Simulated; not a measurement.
BaF2 as a 1T monolayer at its r2SCAN geometry, run in a plane-wave code at 3 levels of theory. These are computed values for a non-magnetic cell that may be hypothetical; none is a measurement.

The r2SCAN input:
```yaml
crystal:
  lattice:
    - [4.2051026686, 0.0, 0.0]
    - [-2.1025513343, 3.6417257365, 0.0]
    - [0.0, 0.0, 29.8304185648]
  atoms:
    - { symbol: Ba, position: [0.0, 0.0, 0.3017054548] }
    - { symbol: F, position: [0.3333333333, 0.6666666667, 0.333361092] }
    - { symbol: F, position: [0.6666666667, 0.3333333333, 0.2700498176] }
  periodic: [true, true, false]
kpoints:
  mp_grid: { grid: [12, 12, 1] }
  band_path:
    path:
      - [0.0, 0.0, 0.0]
      - [0.5, 0.0, 0.0]
      - [0.3333333333, 0.3333333333, 0.0]
      - [0.1875, 0.1875, 0.0]
    npoints: 1
hamiltonian:
  xc: r2scan
scf:
  occupations: { method: fixed }
  n_extra_bands: 4
output:
  forces: true
  stress: true
  eigenvalues: true
```

Main results, then, where recorded, the levels near the gap in eV from the Fermi energy (columns number the bands from 0), one row a point of the path (Γ, M, K, K–Γ (0.44)):
```
Crystal: 3 atoms, lattice volume = 456.818 Å³
Symmetry: 12 space group operations
Space group: P-3m1 (ITA 164)
```
```
Basis set: ecut = 500 eV, 11647 PW (Γ)
k-points: 19 of 144
SCF 1 converged in 6 iterations: F = -7590.012023 eV  dr2 = 1.37e-8
Free energy (F): -7590.012023 eV
Fermi energy:    -8.035212 eV
--- Forces (eV/Å), atoms counted from 1 ---
  atom   1  Ba      0.00000      0.00000      0.00000
  atom   2  F       0.00000      0.00000      0.00194
  atom   3  F       0.00000      0.00000    -0.00194
--- 2D stress c σ (N/m, compression-positive) ---
       -0.047552       0.000000       0.000000
        0.000000      -0.047552       0.000000
        0.000000       0.000000       0.000000
  P = ½ c Tr σ = -0.0476 N/m
```
```tsv
band_7	band_8	band_9	band_10	band_11	band_12	band_13	band_14
-1.254	-0.765	-0.273	-0.003	-0.003	7.089	7.909	8.336
-0.697	-0.234	-0.195	-0.098	-0.008	8.250	8.841	10.071
-0.316	-0.316	-0.271	-0.271	-0.106	8.873	8.879	8.879
-0.769	-0.611	-0.276	-0.129	0.001	8.161	8.442	9.301
```

The r2SCAN gap is indirect, 7.087 eV (K–Γ (0.44 of the way from K) to Γ), below the direct gap of 7.092 eV at Γ. Least and direct gap differ so little that the kind isn't settled.

Question: Another run on the same cell gave
```
Basis set: ecut = 500 eV, 11647 PW (Γ)
k-points: 7 of 36
SCF 1 stopped early in 3 iterations: F = -7590.011719 eV  dr2 = 9.61e-4
SCF 2 converged in 6 iterations: F = -7589.754894 eV  dr2 = 8.52e-8
hybrid outer 1: dexx = +3.931e-4 eV, tail = 4.34e-7 eV
SCF 3 converged in 3 iterations: F = -7589.754895 eV  dr2 = 1.13e-9
hybrid outer 2: dexx = +2.909e-9 eV, tail = 2.89e-9 eV, Δε = 4.61e-4 eV, ΔF = 3.79e-4 eV/Å
Free energy (F): -7589.754895 eV
Fermi energy:    -8.735723 eV
--- Forces (eV/Å), atoms counted from 1 ---
  atom   1  Ba      0.00000      0.00000      0.00000
  atom   2  F       0.00000      0.00000    -0.01858
  atom   3  F       0.00000      0.00000      0.01858
--- 2D stress c σ (N/m, compression-positive) ---
       -0.147651       0.000000       0.000000
        0.000000      -0.147651       0.000000
        0.000000       0.000000       0.000000
  P = ½ c Tr σ = -0.1477 N/m
```
```tsv
band_7	band_8	band_9	band_10	band_11	band_12	band_13	band_14
-1.294	-0.794	-0.291	-0.006	-0.006	7.965	8.681	9.048
-0.726	-0.256	-0.206	-0.100	0.000	9.233	9.815	10.958
-0.330	-0.330	-0.275	-0.275	-0.115	9.849	9.882	9.882
-0.795	-0.628	-0.290	-0.135	0.001	9.061	9.385	10.095
```
Which level of theory and mesh gave it?

Answer: It is r2SCANh, judged by the exchange loop and the size of the gap (a near hybrid could fit too), on 6×6×1; the blocks that differ from the first input, but for the band path:
```yaml
kpoints:
  mp_grid: { grid: [6, 6, 1] }
hamiltonian:
  xc: r2scanh
```
r2SCANh gives an indirect gap of 7.96 eV, from K–Γ (0.44 of the way from K) to Γ; the least direct gap is 7.97 eV at Γ. Least and direct gap differ so little that the kind isn't settled. The mean stress, -0.1 N/m, is small, and the program warns that its thresholds are loose for a hybrid's stress.

HSE06+SOC. Against the first input these blocks differ (the band path and keys that only write files left aside):
```yaml
kpoints:
  mp_grid: { grid: [6, 6, 1] }
hamiltonian:
  xc: hse06
scf:
  occupations: { method: fixed }
  n_extra_bands: 8
magnetization:
  noncollinear: true
  spin_orbit: true
output:
  eigenvalues: true
```

```
Basis set: ecut = 420 eV, 8805 PW (Γ)
k-points: 7 of 36
SCF 1 stopped early in 5 iterations: F = -7576.630975 eV  dr2 = 3.34e-4
Exchange kernel: α = 0.2500, screened, ω = 0.2079 Å⁻¹, Wigner–Seitz truncation, v(0) = 1046.8606 eV·Å³, q-mesh 6×6×1
SCF 2 stopped early in 5 iterations: F = -7574.755180 eV  dr2 = 3.15e-6
hybrid outer 1: dexx = +8.600e-3 eV, tail = 2.09e-5 eV
SCF 3 converged in 3 iterations: F = -7574.755256 eV  dr2 = 6.81e-8
hybrid outer 2: dexx = +1.687e-7 eV, tail = 1.49e-7 eV, Δε = 4.48e-3 eV
Free energy (F): -7574.755256 eV
Fermi energy:    -9.007910 eV
```
```tsv
band_14	band_15	band_16	band_17	band_18	band_19	band_20	band_21	band_22	band_23	band_24	band_25	band_26	band_27	band_28	band_29
-1.399	-1.399	-0.892	-0.892	-0.373	-0.373	-0.149	-0.149	0.000	0.000	7.911	7.911	8.667	8.667	9.219	9.219
-0.834	-0.834	-0.345	-0.345	-0.303	-0.303	-0.191	-0.191	-0.013	-0.013	9.400	9.400	9.870	9.870	10.961	10.961
-0.452	-0.452	-0.420	-0.420	-0.396	-0.396	-0.267	-0.267	-0.166	-0.166	9.875	9.875	10.100	10.100	10.107	10.107
-0.904	-0.904	-0.711	-0.711	-0.383	-0.383	-0.216	-0.216	-0.041	-0.041	9.022	9.022	9.460	9.460	10.261	10.261
```

With HSE06+SOC the gap is 7.91 eV and direct, at Γ.

The hybrids run on coarser meshes, which limits their stresses and small splittings of levels.

Totals of different functionals, or with and without spin-orbit coupling, can't be compared.

Only the levels marked +SOC include spin-orbit coupling.

The meshes of the hybrids are coarse, so their gaps aren't converged to the digits shown.

For some runs the program warns that the potential is rough where the density is thin, which bears on empty states near the vacuum.

Run times: 6 timed runs behind this (inputs of 3 atoms) took 7.1 s to 1.7 min of wall time each (median 59 s), on 2 threads of AMD EPYC 7R13 (Zen 3), plus one NVIDIA H100 GPU for 4 of the runs. For example: r2SCAN single point, 13 s on 2 threads; r2SCAN relaxation, 45 s on one NVIDIA H100 GPU, with 2 threads; r2SCANh single point, 73 s on one NVIDIA H100 GPU, with 2 threads. Each time covers all that its run computed. The hosts were shared with other jobs. The program was a development build.
